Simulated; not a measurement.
**CrF3: one geometry, two states**

Aim: solve CrF3 (a structure type of another compound, with these elements put in) from each of its saved states, at one geometry and mesh, and see which is lowest and how they differ.

Program: an electronic-structure code. Level of theory: DFT, r2SCAN, plane waves, PAW. These are calculated values, not measurements.

## Step 1: Geometry

It takes space group R-3c (No. 167, trigonal). Conventional cell: a = 5.162 Å, b = 5.162 Å, c = 14.279 Å, α = 90.00°, β = 90.00°, γ = 120.00°. Around F (site symmetry 2) lie 2 Cr at 2.02 Å. Around Cr (site symmetry -3) lie 6 F at 2.02 Å.

As a file:

```
CELL_PARAMETERS angstrom
5.61567 0.00000 0.00000
-2.37221 4.58429 0.00000
-2.37221 1.67838 4.26601
ATOMIC_POSITIONS crystal
F 0.75000 0.62000 0.25000
F 0.75000 0.88000 0.62000
F 0.75000 0.25000 0.88000
F 0.25000 0.38000 0.75000
F 0.25000 0.12000 0.38000
F 0.25000 0.75000 0.12000
Cr 0.00000 0.00000 0.00000
Cr 0.50000 0.50000 0.50000
```

The states: A, Cr7 up, Cr8 down (collinear spin); B, Cr7 up, Cr8 up (collinear spin). Each run reads its own saved solution as saved_state.

## Step 2: Run from state A

input.yaml

```yaml
crystal:
  lattice:
    - [5.61567, 0.0, 0.0]
    - [-2.372209, 4.584294, 0.0]
    - [-2.372209, 1.678378, 4.266006]
  atoms:
    - { symbol: F, position: [0.75, 0.62, 0.25], spin: 0.0 }
    - { symbol: F, position: [0.75, 0.88, 0.62], spin: 0.0 }
    - { symbol: F, position: [0.75, 0.25, 0.88], spin: 0.0 }
    - { symbol: F, position: [0.25, 0.38, 0.75], spin: 0.0 }
    - { symbol: F, position: [0.25, 0.12, 0.38], spin: 0.0 }
    - { symbol: F, position: [0.25, 0.75, 0.12], spin: 0.0 }
    - { symbol: Cr, position: [0.0, 0.0, 0.0], spin: 3.0 }
    - { symbol: Cr, position: [0.5, 0.5, 0.5], spin: -3.0 }
  symmetry: { detect: false, time_reversal: true }
kpoints:
  mp_grid: { grid: [5, 5, 5], shift: [0, 0, 0] }
magnetization:
  spin_polarized: true
scf:
  occupations: { method: fermi_dirac }
  lower_state_search: "off"
  max_iter: 200
hamiltonian:
  pseudopotentials: { kind: paw }
  xc: r2scan
basis:
  ecutwfc: 500
  fft_grid_basis: typed
output:
  forces: true
  stress: true
  eigenvalues: true
  bader: true
  populations: true
  elf: true
  write_potential: true
  volumetric_format: npy
  dos:
    e_range: [-12, 8]
    de: 0.05
    projected: { site_lists: { Cr: [Cr], F: [F] } }
checkpoint:
  read: saved_state
```

Standard output (excerpt; [...] marks lines left out):

```text
Warning: RAYON_NUM_THREADS=1 ignored (pool sized by the plan → 1); use --threads N
[...]
Pseudopotentials: kind: paw
Pseudopotential: F, paw, valence charge 7, recommended cutoff 500 eV (meta_gga), F.paw
Pseudopotential: Cr, paw, valence charge 14, recommended cutoff 500 eV (meta_gga), Cr.paw
Functional definition: r2SCAN
[...]
Crystal: 8 atoms, lattice volume = 109.824 Å³
Basis set: ecut = 500 eV, 2783 PW (Γ), exchange–correlation on 180×160×160 points (64 copies of the dense FFT grid, shifted against one another)
Bands: 46, of which v1, the nominal top of the filled ones, is band 35 counted from 1 (34 counted from 0)
Symmetry: 1 space group operations
k-points: 63 of 125 (time reversal used)
[...]
Starting moments: Σ|m| = 6 μB on 2 of 8 sites; this step starts from the density that it was given
[...]
SCF iter   1: F=-11630.265374 eV  HF=-11629.692330 eV  |F-HF|=5.73e-1  |Δ(HF+E_count)|=         —  Δρ=1.08e-2 (↑1.08e-2 ↓1.08e-2)  dr2=2.48e-2  dr2_τ=1.53e-2  dr2_m=2.77e-2  M=0.000 μB ∫|m|=6.094 μB  β_m=1.00  ethr=3.56e-5  ⟨swp⟩=1.6  Hψ=30637  notcnv=0
[...]
spin=Collinear: Resta preconditioning applied to the charge; magnetization (m = ρ↑ − ρ↓) channel mixes plain (no charge-response kernel on spin).
[...]
spin-set hold released at iteration 5 (settled: charge residual and site-moment steps within their bounds): the magnetisation degrees of freedom join the quasi-Newton model from the next iteration; the mixer history was flushed
[...]
Fermi energy:    3.273747 eV
[...]
--- Forces (eV/Å), atoms counted from 1 ---
  atom   1  F     -0.38957995     0.75287182    -0.00001130
  atom   2  F      0.00000052    -0.47723280     0.70061251
  atom   3  F      0.38957751    -0.27563629    -0.70060384
  atom   4  F      0.38958001    -0.75287194     0.00001139
  atom   5  F     -0.00000048     0.47723283    -0.70061260
  atom   6  F     -0.38957749     0.27563640     0.70060383
  atom   7  Cr    -0.00000002    -0.00000006    -0.00000004
  atom   8  Cr    -0.00000009    -0.00000009    -0.00000007
[...]
--- Stress (GPa, compression-positive) ---
      -18.047896      -0.828886      -0.564625
       -0.828987     -16.875128      -0.292240
       -0.564616      -0.292151     -16.645247
  P = ⅓ Tr σ = -17.1894 GPa (-171.894 kbar)
--- Band table (eV; the first three rows and the last of 126) ---
[...]
--- Löwdin populations: 8 sites ---
  site symbol       q [e]    m [muB]
     0      F      7.5184    -0.0000
     1      F      7.5184     0.0000
     2      F      7.5184     0.0000
     3      F      7.5184    -0.0000
     4      F      7.5184     0.0000
     5      F      7.5184     0.0000
     6     Cr     12.2535     2.7768
     7     Cr     12.2535    -2.7768
  spilling = 0.005467 (of n_electrons = 70.000000)
--- Bader charges: 8 sites ---
  site symbol  charge [e]  shift [e]    m [muB]
     0      F     -0.6988     0.0001     0.0000
     1      F     -0.6988     0.0001     0.0000
     2      F     -0.6988     0.0001     0.0000
     3      F     -0.6988     0.0001     0.0000
     4      F     -0.6988     0.0001     0.0000
     5      F     -0.6988     0.0001     0.0000
     6     Cr      2.0963     0.0003     2.8452
     7     Cr      2.0963     0.0003    -2.8452
  estimated error of the sums over rays = 2.0e-4 e
```

It took 4.6 min on 1 thread of an x86-64 CPU, shared host; peak memory 1.1 GiB.

## Step 3: What state A looks like

Counts of states in windows (eV from the Fermi level; tetrahedra), total and projected:

| from | to | total | up | down | Cr d | F p |
| --- | --- | --- | --- | --- | --- | --- |
| -7.0 | -6.0 | 3.19 | 1.60 | 1.60 | 0.29 | 2.68 |
| -6.0 | -5.0 | 10.76 | 5.38 | 5.38 | 1.49 | 9.09 |
| -5.0 | -4.0 | 7.66 | 3.83 | 3.83 | 1.15 | 6.42 |
| -4.0 | -3.0 | 14.39 | 7.20 | 7.20 | 0.45 | 13.88 |
| -3.0 | -2.0 | 0.00 | 0.00 | 0.00 | 0.00 | 0.00 |
| -2.0 | -1.0 | 5.99 | 3.00 | 3.00 | 4.23 | 1.55 |
| -1.0 | 0.0 | 0.00 | 0.00 | 0.00 | 0.00 | 0.00 |
| 0.0 | 1.0 | 0.00 | 0.00 | 0.00 | 0.00 | 0.00 |
| 1.0 | 2.0 | 4.00 | 2.00 | 2.00 | 3.12 | 0.60 |
| 2.0 | 3.0 | 0.68 | 0.34 | 0.34 | 0.61 | 0.05 |
| 3.0 | 4.0 | 9.31 | 4.67 | 4.67 | 7.90 | 1.13 |
| 4.0 | 5.0 | 0.00 | 0.00 | 0.00 | 0.00 | 0.00 |

On the mesh the valence top lies at -1.46 eV and the conduction bottom at 1.31 eV on this scale.

Gathered by element (positive charge: electrons given up): Löwdin charges also hold the electrons that the projection spills.

| element | atoms | Bader charge (e) | Bader volume (Å³) | Löwdin charge (e) | Bader moment, size (μB) |
| --- | --- | --- | --- | --- | --- |
| F | 6 | -0.70 | 15.4 | -0.52 | 0.00 |
| Cr | 2 | +2.10 | 8.6 | +1.75 | 2.85 |

The Löwdin projection spills 0.5 % of the electrons and depends on the orbitals chosen; where it disagrees with Bader's partition, neither is an observable.

The main site moments: Cr7 up, Cr8 down.

## Step 4: State B: the run

input.yaml: that of step 2 with these lines changed.

```diff
@@ -13,3 +13,3 @@
     - { symbol: Cr, position: [0.0, 0.0, 0.0], spin: 3.0 }
-    - { symbol: Cr, position: [0.5, 0.5, 0.5], spin: -3.0 }
+    - { symbol: Cr, position: [0.5, 0.5, 0.5], spin: 3.0 }
   symmetry: { detect: false, time_reversal: true }
@@ -17,2 +17,15 @@
   mp_grid: { grid: [5, 5, 5], shift: [0, 0, 0] }
+  band_path:
+    path:
+      - [0.0, 0.0, 0.0]
+      - [-0.5, 0.0, 0.0]
+      - [-0.5, 0.26799711, -0.26799727]
+      - [-0.23200277, 0.46400571, -0.26799736]
+      - [-2.9e-07, 7.0e-08, -0.50000006]
+      - [0.0, 0.0, 0.0]
+      - [0.0, 0.36600142, -0.36600165]
+      - [-0.36600138, 0.36600141, -0.26799732]
+      - [-0.49999971, 0.4999999, -2.3e-07]
+      - [0.0, 0.0, 0.0]
+    npoints: 6
 magnetization:
```

Standard output (excerpt; [...] marks lines left out):

```text
Warning: RAYON_NUM_THREADS=1 ignored (pool sized by the plan → 1); use --threads N
[...]
[... 4 set-up lines as earlier in the session ...]
[...]
Crystal: 8 atoms, lattice volume = 109.824 Å³
Basis set: ecut = 500 eV, 2783 PW (Γ), exchange–correlation on 180×160×160 points (64 copies of the dense FFT grid, shifted against one another)
Bands: 46, of which v1, the nominal top of the filled ones, is band 35 counted from 1 (34 counted from 0)
[... 1 set-up line as earlier in the session ...]
k-points: 63 of 125 (time reversal used)
[...]
Starting moments: Σ|m| = 6 μB on 2 of 8 sites; this step starts from the density that it was given
[...]
       -0.857784     -16.704063      -0.302397
       -0.584225      -0.302309     -16.466182
  P = ⅓ Tr σ = -17.0293 GPa (-170.293 kbar)
--- Band table (eV; the first three rows and the last of 126) ---
[...]
--- Löwdin populations: 8 sites ---
  site symbol       q [e]    m [muB]
     0      F      7.5188     0.0243
     1      F      7.5188     0.0243
     2      F      7.5188     0.0243
     3      F      7.5188     0.0243
     4      F      7.5188     0.0243
     5      F      7.5188     0.0243
     6     Cr     12.2490     2.8142
     7     Cr     12.2490     2.8142
  spilling = 0.005558 (of n_electrons = 70.000000)
--- Bader charges: 8 sites ---
  site symbol  charge [e]  shift [e]    m [muB]
     0      F     -0.6984     0.0001     0.0422
     1      F     -0.6984     0.0001     0.0422
     2      F     -0.6984     0.0001     0.0422
     3      F     -0.6984     0.0001     0.0422
     4      F     -0.6984     0.0001     0.0422
     5      F     -0.6984     0.0001     0.0422
     6     Cr      2.0952     0.0003     2.8735
     7     Cr      2.0952     0.0003     2.8735
  estimated error of the sums over rays = 2.0e-4 e
```

Run time: 7.8 min. Hardware: 1 thread of an x86-64 CPU, shared host; peak memory 1.1 GiB.

## Step 5: State B: levels and charges

Counts of states in windows (eV from the Fermi level; tetrahedra), total and projected:

| from | to | total | up | down | Cr d | F p |
| --- | --- | --- | --- | --- | --- | --- |
| -7.0 | -6.0 | 2.89 | 1.66 | 1.23 | 0.27 | 2.41 |
| -6.0 | -5.0 | 10.25 | 5.53 | 4.73 | 1.41 | 8.67 |
| -5.0 | -4.0 | 7.77 | 4.07 | 3.70 | 1.16 | 6.53 |
| -4.0 | -3.0 | 15.07 | 6.74 | 8.35 | 0.50 | 14.50 |
| -3.0 | -2.0 | 0.15 | 0.15 | 0.00 | 0.14 | 0.01 |
| -2.0 | -1.0 | 5.85 | 5.85 | 0.00 | 4.12 | 1.50 |
| -1.0 | 0.0 | 0.00 | 0.00 | 0.00 | 0.00 | 0.00 |
| 0.0 | 1.0 | 0.00 | 0.00 | 0.00 | 0.00 | 0.00 |
| 1.0 | 2.0 | 2.10 | 2.10 | 0.00 | 1.63 | 0.31 |
| 2.0 | 3.0 | 5.76 | 1.90 | 3.86 | 4.88 | 0.67 |
| 3.0 | 4.0 | 5.41 | 0.00 | 5.41 | 4.57 | 0.64 |
| 4.0 | 5.0 | 0.75 | 0.00 | 0.75 | 0.57 | 0.16 |

On the mesh the valence top lies at -1.09 eV and the conduction bottom at 1.02 eV on this scale.

By element, from the tables in the log (a charge is positive for electrons lost): Löwdin charges also hold the electrons that the projection spills.

| element | atoms | Bader charge (e) | Bader volume (Å³) | Löwdin charge (e) | Bader moment, size (μB) |
| --- | --- | --- | --- | --- | --- |
| F | 6 | -0.70 | 15.4 | -0.52 | 0.04 |
| Cr | 2 | +2.10 | 8.6 | +1.75 | 2.87 |

The Löwdin projection spills 0.6 % of the electrons and depends on the orbitals chosen; where it disagrees with Bader's partition, neither is an observable.

The main site moments: Cr7 up, Cr8 up.

## Step 6: Results

| state | free energy (meV/atom) | largest site moment (μB) | size of the net moment (μB/cell) | gap (eV) | pressure (GPa) | largest force (eV/Å) | SCF cycles |
| --- | --- | --- | --- | --- | --- | --- | --- |
| A | 0.7 | 2.51 | 0.00 | 2.77 | -17.2 | 0.85 | 11 |
| B | 0.0 | 2.54 | 6.00 | 2.11 | -17.0 | 0.82 | 11 |

What this shows: States B and A are level within 1 meV per atom. Gaps that take in a band path and gaps read on the mesh alone aren't sampled alike.
